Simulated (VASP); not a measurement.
# BNH₄, molecular dynamics at constant energy: which settings are enough?

BNH₄, molecule in box, 6 atoms in the cell. PBE, molecular dynamics; PAW potentials B, N, H (PBE set). VASP 6.6.1.

Wanted: spread of the conserved energy within 0.5 meV/atom.

Ensemble: NVE; Starting temperature (K): 600; Hydrogen mass (amu): natural.

POSCAR:
```
BH4N
1.0
   11.0000000000      0.0000000000      0.0000000000
    0.0000000000     12.0000000000      0.0000000000
    0.0000000000      0.0000000000     11.0000000000
B N H
1 1 4
Direct
    0.4931636400      0.4473791700      0.5044772700
    0.5181000000      0.5604625000      0.5077863600
    0.5253454500      0.3900125000      0.5874863600
    0.4400909100      0.4099541700      0.4186954500
    0.4937636400      0.6134875000      0.4412772700
    0.5622727300      0.5974625000      0.5769227300
```

## Time step (fs)

| Time step (fs) | Spread of the conserved energy (meV/atom) |
|---|---|
| 3 | 31651.00 |
| 2 | 17.48 |
| 1.5 | 5.52 |
| 1 | 2.14 |
| 0.75 | 1.21 |
| 0.5 | 0.47 |
| 0.25 (reference) | 0.12 |

Chosen: 0.5, the loosest value from which every tighter one stays within the tolerance.

## All choices together

| Input | Spread of the conserved energy (meV/atom) | Time (s) |
|---|---|---|
| chosen settings | 0.47 | 91 |
| reference settings throughout | 0.12 | 188 |

The tolerance is met.

## The input

INCAR:
```
GGA = PE ; PREC = Normal
ENCUT = 400 ; EDIFF = 1E-6
NELMIN = 4 ; NELM = 60
ALGO = Normal ; LREAL = Auto
LASPH = True ; ISMEAR = 0
SIGMA = 0.05 ; ISYM = 0
LWAVE = False ; LCHARG = False
IBRION = 0 ; NSW = 80
POTIM = 0.5 ; TEBEG = 600
MDALGO = 1 ; ANDERSEN_PROB = 0.0
ISIF = 0 ; RANDOM_SEED = 737778 0 0
NCORE = 4
```

KPOINTS:
```
k-points
0
Gamma
  1 1 1
```

Commands:
```
cat potpaw_PBE.64/B/POTCAR potpaw_PBE.64/N/POTCAR potpaw_PBE.64/H/POTCAR > POTCAR
mpirun -np 4 vasp_gam > vasp.out
```

Limits: 40 fs of 6 atoms are too short for converged averages; so short a run can't show a slow drift of the energy.

The chosen input took VASP 6.6.1 91 s on 4 cores (Intel Xeon 6975P-C (Granite Rapids)), a shared host.

## An input that fails: time step far too long

It runs to its end, but against the unchanged starting input it is off by 9.61e6 meV/atom in the spread of the conserved energy.

Changes against the starting input:
```
- NSW = 80
- POTIM = 0.5
+ NSW = 20
+ POTIM = 5
```
